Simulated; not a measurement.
All numbers below come from DFT PBE, scalar-relativistic, plane waves, PAW. Several structures of SnBi2O2 were relaxed, and the powder pattern of one of them was computed from 10° to 70° in 2θ (λ = 1.5406 Å; lines under 1 % are left out).

Cu Kα1 powder pattern (kinematic, no thermal factors).
```tsv
2θ (°)	relative intensity
15.58	15
23.46	45
30.77	5
31.46	13
31.79	94
34.67	100
39.05	25
39.62	11
44.58	36
50.98	14
54.71	27
55.36	4
57.25	3
58.10	22
60.33	21
64.49	11
64.68	13
65.67	5
65.85	14
66.41	15
69.26	5
69.64	14
```

Task: Which structure gives it?
A.

Space group I4mm (No. 107). a = 3.835 Å, b = 3.835 Å, c = 14.765 Å, α = 90.00°, β = 90.00°, γ = 90.00°
| atom | site | symmetry | x | y | z |
| --- | --- | --- | --- | --- | --- |
| Sn | 2a | 4mm | 0.5000 | 0.5000 | 0.1647 |
| Bi | 2a | 4mm | 0.0000 | 0.0000 | 0.3349 |
| Bi | 2a | 4mm | 0.0000 | 0.0000 | 0.0054 |
| O | 4b | 2mm. | 0.0000 | 0.5000 | 0.2475 |

B.

Space group I4/mmm (No. 139). a = 3.859 Å, b = 3.859 Å, c = 14.778 Å, α = 90.00°, β = 90.00°, γ = 90.00°
```csv
atom,site,symmetry,x,y,z
Sn,2a,4/mmm,0.0000,0.0000,0.0000
Bi,4e,4mm,0.0000,0.0000,0.3392
O,4d,-4m2,0.5000,0.0000,0.2500
```

C.

Space group P-3m1 (No. 164). a = 3.353 Å, b = 3.353 Å, c = 11.365 Å, α = 90.00°, β = 90.00°, γ = 120.00°
| atom | site | symmetry | x | y | z |
| --- | --- | --- | --- | --- | --- |
| Sn | 1a | -3m. | 0.0000 | 0.0000 | 0.0000 |
| Bi | 2d | 3m. | 0.3333 | 0.6667 | 0.3764 |
| O | 2d | 3m. | 0.6667 | 0.3333 | 0.0868 |

Result: C. Its strongest line, at 2θ = 34.67°, has d = λ/(2 sin θ) = 2.585 Å and is the (1 0 2) reflection of the conventional P-3m1 cell with a = 3.353 Å, c = 11.365 Å. The others have their strongest lines at 29.5° (A); 29.4° (B).

The cells needn't be stable.
